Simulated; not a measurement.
# Relaxing SiBi₃

All numbers below come from DFT PBE, scalar-relativistic, plane waves, PAW. Cutoff 420 eV, Γ-centred k mesh, Gaussian smearing, no spin polarisation in the final step.

A relaxed cell is given with its space group left out.

```yaml
crystal:
  lattice:
    - [6.13559, 0.00000, 0.00000]
    - [0.00000, 6.13559, 0.00000]
    - [0.00000, 0.00000, 6.13559]
  atoms:
    - { symbol: Si, position: [0.00000, 0.00000, 0.00000] }
    - { symbol: Si, position: [0.50000, 0.50000, 0.50000] }
    - { symbol: Bi, position: [0.00000, 0.50000, 0.25000] }
    - { symbol: Bi, position: [0.00000, 0.50000, 0.75000] }
    - { symbol: Bi, position: [0.25000, 0.00000, 0.50000] }
    - { symbol: Bi, position: [0.75000, 0.00000, 0.50000] }
    - { symbol: Bi, position: [0.50000, 0.75000, 0.00000] }
    - { symbol: Bi, position: [0.50000, 0.25000, 0.00000] }
```

Formation energies are uncorrected and refer to the elements' standard structures at the same level.

**Question.** What space group does it have?

**Answer.** Pm-3n (No. 223). Conventional cell: a = 6.136 Å. Si has 12 Bi at 3.43 Å; around Bi lie 2 Bi at 3.07 Å, 4 Si at 3.43 Å and 8 Bi at 3.76 Å.

**Question.** How far does it lie from the elements in energy?

**Answer.** 0.53 eV/atom.

**Question.** Is it a metal?

**Answer.** Yes, bands cross the Fermi level on the 6×6×6 mesh.

The final run used a 6×6×6 mesh on its 8-atom cell and 0.10 eV smearing. The k mesh leaves about 4 meV/atom of noise in metals. Spin–orbit coupling is left out. The cell came from a trial start, so SiBi₃ may not exist in this structure.

Cost: 2 runs of about 1.7 core-minutes in all, on Arm Neoverse V1 (shared hosts).